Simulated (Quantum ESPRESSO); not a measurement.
TePt:

```
Pt Te
1.0
     3.95488    0.00000    0.00000
    -1.97744    3.42502    0.00000
     0.00000    0.00000    3.85976
Pt Te
1 1
Direct
  0.00000 0.00000 0.00000
  0.66667 0.33333 0.50000
```

Measurements of this composition are mostly on another form, of space group No. 166.

```yaml
Program: Quantum ESPRESSO 7.5
Task: single point
Functional: PBE
Potentials_or_basis: SSSP 1.3 efficiency PBE
Cutoff: 748 eV
Density_cutoff: 5987 eV
k_mesh: 8 × 8 × 7
Occupations: fermi-dirac, width 0.05 eV
Spin: no spin polarisation
```

On this cell: pressure -11.3 GPa; largest force under 0.003 eV/Å; band gap on the k mesh none (metal or under the smearing width).

The same run follows on a disturbed copy (atoms moved at random, drawn with an rms of 0.05 Å):

```
Pt Te
1.0
     3.95488    0.00000    0.00000
    -1.97744    3.42502    0.00000
     0.00000    0.00000    3.85976
Pt Te
1 1
Direct
  0.00851 0.00330 0.98629
  0.65133 0.32939 0.50546
```

Q: What changes?

A: The energy (extrapolated to zero smearing) moves by -4.2 meV/atom; pressure -11.0 GPa; largest force 0.140 eV/Å; band gap on the k mesh none (metal or under the smearing width).

Forces in eV/Å, atoms in the order of the input:
```
Pt   0.092  0.025 -0.103
Te  -0.092 -0.025  0.103
```

Stress tensor (GPa, compression positive):
```
 -9.56  -0.58  -0.21
 -0.58  -9.32  -0.09
 -0.21  -0.09 -14.26
```

The energy falls, though the first cell shows no forces: that form is unstable against this distortion, unless noise or another electronic state is at work.

Of two timed runs behind this (PBE single point; inputs of 2 atoms), the shorter needed 29 s of wall time and the longer 2.1 min, on one thread of Arm Neoverse V2. Launch command: `OMP_NUM_THREADS=1 pw.x -in pw.in > pw.out`. The hosts were shared, so the times are rough.
